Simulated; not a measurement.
**RbPd: convergence with smearing width**

The system is RbPd.

```
CELL_PARAMETERS angstrom
0.00000 3.23648 3.23648
3.23648 0.00000 3.23648
3.23648 3.23648 0.00000
ATOMIC_POSITIONS crystal
Rb 0.00520 0.99480 0.98744
Pd 0.74730 0.74990 0.75471
```

The cell was built by a generator and needn't be a form met in nature.

The cell isn't the ideal one: atoms moved at random, drawn with an rms of 0.05 Å.

```yaml
Program: an electronic-structure code
Task: convergence study
Functional: r2SCAN
Potentials_or_basis: PseudoDojo standard (PBE files)
Cutoff: 1116 eV
Density_cutoff: 4463 eV
k_mesh: 5 × 5 × 5
Occupations: fermi-dirac, width 0.3 eV
Spin: no spin polarisation
```

These are the settings of the first run; the series varies smearing width, with any setting tied to it.

Hardware: 2 threads of Arm Neoverse V2 (shared host).

**Question.** The values tried are 0.3 eV, 0.2 eV, 0.15 eV, 0.1 eV, 0.05 eV, 0.025 eV, 0.01 eV, 0.005 eV, loosest first. From which on does the pressure stay within 0.1 GPa of the tightest run that finished?

**Answer.** From 0.15 eV on.

```tsv
smearing width	energy less the tightest run, at zero smearing (meV/atom)	pressure (GPa)	largest force (eV/Å)	SCF cycles	CPU time (s)	peak memory (GiB)
0.3 eV	7.60	4.12	0.136	8	71	0.79
0.2 eV	-0.03	3.84	0.134	8	58	0.78
0.15 eV	-2.18	3.77	0.135	8	55	0.78
0.1 eV	-2.90	3.73	0.135	8	57	0.78
0.05 eV	-1.25	3.72	0.133	9	65	0.78
0.025 eV	-0.34	3.72	0.132	8	56	0.78
0.01 eV	-0.04	3.72	0.132	8	56	0.79
0.005 eV	0.00	3.72	0.132	9	67	0.78
```

Against the tightest run, the energy stays within 1 meV/atom from 0.025 eV on; the largest force stays within 0.005 eV/Å from 0.3 eV on. Narrower smearing needs a denser k mesh, so at a fixed mesh the narrowest width isn't the most accurate. The tightest run that finished is the yardstick and may itself not be fully converged.

Caveat, for the tightest run too: the meta-GGA runs on potentials made for a GGA; the potentials were made for another functional, which shifts forces and pressure.
